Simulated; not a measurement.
Polymorphs of HfPd2N4

All numbers below come from DFT PBE, scalar-relativistic, plane waves, PAW. Settings: cutoff 420 eV, Γ-centred meshes spaced at most about 0.3 Å⁻¹, and about 0.25 Å⁻¹ or finer for metals (2π included), Gaussian smearing. No spin polarisation.

The zero of energy is the elements' standard structures at the same level (N₂ as a molecule); no fitted shifts are applied.

These are static total energies at zero pressure. The comparison covers the computed candidates alone. These runs have no spin–orbit coupling, which can matter for Hf. Kohn–Sham gaps at this level usually fall short of measured ones.

Invented guesses were relaxed alike, and ends that match in structure were merged. ΔE counts from the first row. Coordination counts N atoms around Hf and Pd (those within 1.25 times the shortest such distance or 1.15 times the sum of covalent radii, 1.27 where that leaves under three; a plus sign parts nearer from farther groups; a slash parts the counts of unlike sites). The ends were matched against large subsets of the Crystallography Open Database and the Materials Project, so a missing match doesn't prove that a structure is unreported.

| # | reached from | type and space group | atoms | Å³/atom | coordination | ΔE (meV/atom) | gap on mesh (eV) | in databases |
| --- | --- | --- | --- | --- | --- | --- | --- | --- |
| 1 | a cell proposed by chemical analogy | I-42d (No. 122) | 14 | 11.7 | Hf 4+4, Pd 4 | 0 | 0.00 | no match |
| 2 | a cell proposed by chemical analogy | spinel, Fd-3m (No. 227) | 14 | 12.0 | Hf 4, Pd 6 | 69 | 1.13 | no match |
| 3 | a cell proposed by chemical analogy | C2/m (No. 12) | 7 | 12.1 | Hf 6, Pd 6 | 130 | 0.32 | no match |
| 4 | a cell proposed by chemical analogy | Imma (No. 74) | 14 | 12.2 | Hf 6, Pd 4/6 | 156 | 0.00 | no match |

The lowest: Space group I-42d (No. 122), tetragonal, a = 8.430 Å, c = 4.612 Å. Hf has 4 N at 2.16 Å, 4 N at 2.44 Å and 4 Pd at 3.06 Å; Pd has 4 N at 2.13–2.25 Å, 2 Pd at 2.71 Å, 4 N at 2.90–2.98 Å and 2 Hf at 3.06 Å; around N lie 1 N at 1.43 Å, 2 Pd at 2.13–2.25 Å, 1 Hf at 2.16 Å and 1 Hf at 2.44 Å. Its energy over the elements is +0.18 eV/atom. The separate elements lie lower, so it is unstable against them. An observed structure of this formula, if there is one, may be missing.

```
Hf Pd N
1.0
    -4.21495    4.21495    2.30605
     4.21495   -4.21495    2.30605
     4.21495    4.21495   -2.30605
Hf Pd N
2 4 8
Direct
  0.75000 0.25000 0.50000
  0.00000 0.00000 0.00000
  0.20960 0.62500 0.08460
  0.54040 0.12500 0.91540
  0.87500 0.79040 0.41540
  0.37500 0.45960 0.58460
  0.74573 0.94823 0.22021
  0.72801 0.52552 0.77979
  0.05177 0.27199 0.79751
  0.27552 0.97801 0.27979
  0.02199 0.30177 0.29751
  0.69823 0.99573 0.72021
  0.00427 0.72448 0.70249
  0.47448 0.25427 0.20249
```

The second: Space group Fd-3m (No. 227), cubic, a = 8.765 Å. Hf has 4 N at 2.07 Å; around Pd lie 6 N at 2.10 Å; N is surrounded by 1 Hf at 2.07 Å and 3 Pd at 2.10 Å. Counting N atoms around Hf and Pd, the first has Hf 4+4, Pd 4 and the second has Hf 4, Pd 6. The first holds N–N pairs (shortest 1.43 Å); in the second the shortest N–N distance is 2.81 Å. Cells relaxed within their symmetry can be saddle points. Some types were kept out of the candidates beforehand, so the set may lack a known form.
